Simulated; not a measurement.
The numbers come from plane-wave PAW DFT: PBE, no spin polarisation, 420 eV, 4×6×4 Γ-centred k points, gaussian occupations (width 0.2979 eV). Nothing was relaxed.

Computed maps in the lattice plane spanned by a (left to right, 7.81 Å, 24 points from zero) and c (bottom to top, 9.68 Å, 26 points from zero), 108° apart, at height 0.244 along b. The fields are smooth PAW ones with compensation charges, not the true ones near nuclei.

Valence density. Digits on a logarithmic scale: 0 up to 0.03 e/Å³, each further digit a factor of 1.6, 9 from 1.3 e/Å³ up:
```
888753210002467887655567
888753100012345555545688
378742111222223333345788
887532234443221112235788
875323467765421000124678
543235788886420000123456
321246886887421011222333
001257875886421234433211
001357888864323566654210
002356777643246788875310
123345655322357877875321
344444432112468827875323
666654321002468888865445
888753200002467887654567
888753100012345555445678
588642111222223333345788
887532234443321111235788
875323467765421000124678
543235788886420000123456
321246886887421011222333
001357875886421234433211
001357888864323566654210
002356787643246788875310
123455665422357877875321
344555443112468827875333
666654321002468888865445
```

ELF. Ten even steps from '0' (0.00) to '9' (0.91):
```
889862000002689888732478
348962000000267775323797
028851001110012332125883
589720157774100000126885
998302799998510000015899
983017999999720000002689
420158950499720000000145
000278710599500256641000
000368877886104899985100
000257888861049999997300
001134666410389822786300
233322222001799401885211
777632100002799657873235
889862000002689888742478
458862000000267775323798
038851001110012332125893
689720157774100000026886
998302799998510000015899
983017998999730000002689
410158950499720001000145
000278710599500256641000
000368877886104899985100
000257888861049999987300
001234666410389822786300
233322332001799401885211
777642100002799658873235
```

Q: The cell is GaS3. Which atoms lie within 0.2 Å of this plane, and where (fractions of a and c)?

A: S at (0.33, 0.21), S at (0.33, 0.71), S at (0.67, 0.55), S at (0.67, 0.05), S at (0.00, 0.89), S at (0.00, 0.39). The whole cell:
```yaml
crystal:
  lattice:
    - [7.80836, 0.00000, 0.00000]
    - [0.00000, 4.96008, 0.00000]
    - [-2.96206, 0.00000, 9.22022]
  atoms:
    - { symbol: S, position: [0.32967, 0.24390, 0.20961] }
    - { symbol: S, position: [0.67033, 0.74390, 0.29039] }
    - { symbol: S, position: [0.67033, 0.75610, 0.79039] }
    - { symbol: S, position: [0.32967, 0.25610, 0.70961] }
    - { symbol: S, position: [0.32760, 0.74850, 0.95305] }
    - { symbol: S, position: [0.67240, 0.24850, 0.54695] }
    - { symbol: S, position: [0.67240, 0.25150, 0.04695] }
    - { symbol: S, position: [0.32760, 0.75150, 0.45305] }
    - { symbol: Ga, position: [0.20053, 0.99780, 0.04962] }
    - { symbol: Ga, position: [0.79947, 0.49780, 0.45038] }
    - { symbol: Ga, position: [0.79947, 0.00220, 0.95038] }
    - { symbol: Ga, position: [0.20053, 0.50220, 0.54962] }
    - { symbol: S, position: [0.00135, 0.22330, 0.88500] }
    - { symbol: S, position: [0.99865, 0.72330, 0.61500] }
    - { symbol: S, position: [0.99865, 0.77670, 0.11500] }
    - { symbol: S, position: [0.00135, 0.27670, 0.38500] }
```

Origin: a known structure type with other elements, at an estimated volume, so it need not be a known compound. Caveats: many states at the Fermi level without spin polarisation, so a magnetic state may lie lower; atoms or cell far from equilibrium; wide smearing.

Cost: the run behind this (16 atoms in its input) took 4.2 min (wall time) on one thread (processor not recorded). The program was a development build.
